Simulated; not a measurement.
Structure optimisation: tantalum, diamond

Method: DFT, revPBE, plane waves (420 eV) with PAW, scalar-relativistic. The PAW files were generated under PBE, with cores re-solved for the functional.

k-point mesh 9×9×9, Fermi-Dirac smearing 0.1 eV, no spin polarisation. Cell and atoms relax.

Starting structure:

```yaml
crystal:
  lattice:
    - [0.0, 2.8998653517, 2.8998653517]
    - [2.8998653517, 0.0, 2.8998653517]
    - [2.8998653517, 2.8998653517, 0.0]
  atoms:
    - { symbol: Ta, position: [0.125, 0.125, 0.125] }
    - { symbol: Ta, position: [0.875, 0.875, 0.875] }
hamiltonian:
  xc: revpbe
  pseudopotentials:
    kind: paw
    paw:
      Ta: "pseudopotentials/Ta.paw"
basis:
  ecutwfc: 420
  fft_grid_basis: typed
kpoints:
  mp_grid: { grid: [9, 9, 9], shift: [0, 0, 0] }
magnetization:
  spin_polarized: false
scf:
  occupations: { method: fermi_dirac, width: 0.1 }
relax:
  max_steps: 60
  f_tol: 0.01
  cell: {}
```

**Question.** What cell does the relaxation end in?

**Answer.** Fd-3m with a = 6.145 Å; 29.01 Å³ per atom against 24.39 at the start (18.9 %).

**Question.** How much energy does the relaxation gain?

**Answer.** 196.9 meV per atom.

The revPBE relaxation behind this (2 atoms in its input) needed 3.1 s on 2 threads of Arm Neoverse V2. The host was shared, so the time is rough. The program was a development build.
